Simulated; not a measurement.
# CoP: the effect of Hubbard term

Crystal: CoP.

```
Co P
1.0
     2.73911    0.00000    0.00000
     0.00000    2.73911    0.00000
     0.00000    0.00000    2.96042
Co P
1 1
Direct
  0.00000 0.00000 0.00000
  0.50000 0.50000 0.50000
```

The cell was built by a generator and needn't be a form met in nature.

Alike in all runs:

| Property | Result |
| --- | --- |
| Program | unnamed code |
| Task | projected density of states |
| Functional | r2SCAN |
| Potentials or basis | built-in PAW |
| Cutoff | 500 eV (not typed: the program's choice for these potentials) |
| k mesh | 10 × 10 × 9 |
| Occupations | fermi-dirac, width 0.05 eV |
| Spin | collinear spin, ferromagnetic start |
| Starting moments | [2.0, 0.0] μB |
| Hubbard projectors | ortho-atomic (the default) |
| Double counting | fll (the default) |

```tsv
Hubbard term	pressure (GPa)	moment (μB)
none	0.9	1.06
Co d U = 1 eV	4.6	1.28
Co d U = 2 eV	6.1	1.33
Co d U = 3 eV	7.8	1.36
Co d U = 4 eV	10.1	1.36
Co d U = 5 eV	19.1	1.43
Co d U = 6 eV	?	?
```

Question: What does the run with Hubbard term Co d U = 6 eV give?

Answer: Pressure 43.8 GPa; moment 1.76 μB.

Worked out: A parabola through the other rows of the pressure, of slope 6.83 GPa per eV there, extrapolates to 24.0 GPa, against the run's 43.8. A parabola through the other rows of the moment, of slope -0.0582 μB per eV there, extrapolates to 1.36 μB, against the run's 1.76.

Caveats: the magnetic or orbital state may not be the lowest; a cell with one magnetic atom can't hold antiferromagnetic order, which such compounds often take; the PAW data sets come from PBE, with cores solved anew for the run's functional, which leaves a small shift of forces and pressure; the U is typed as a test and isn't derived for this compound (some runs); the pressure on the cell as given is tens of GPa (some runs).

Runs at the PBE level aren't shown here.

Time and hardware: 7 timed runs behind this (inputs of 2 atoms) needed 19 s to 2.7 min of wall time each (median 23 s), on 2 threads of Arm Neoverse V1. Launch command: `dft run input.yaml --threads 2 --pin off --max-ram 5632MiB --backend cpu --events-out ev --progress --plain --runs-dir out`. The hosts were shared, and the program was a development build.
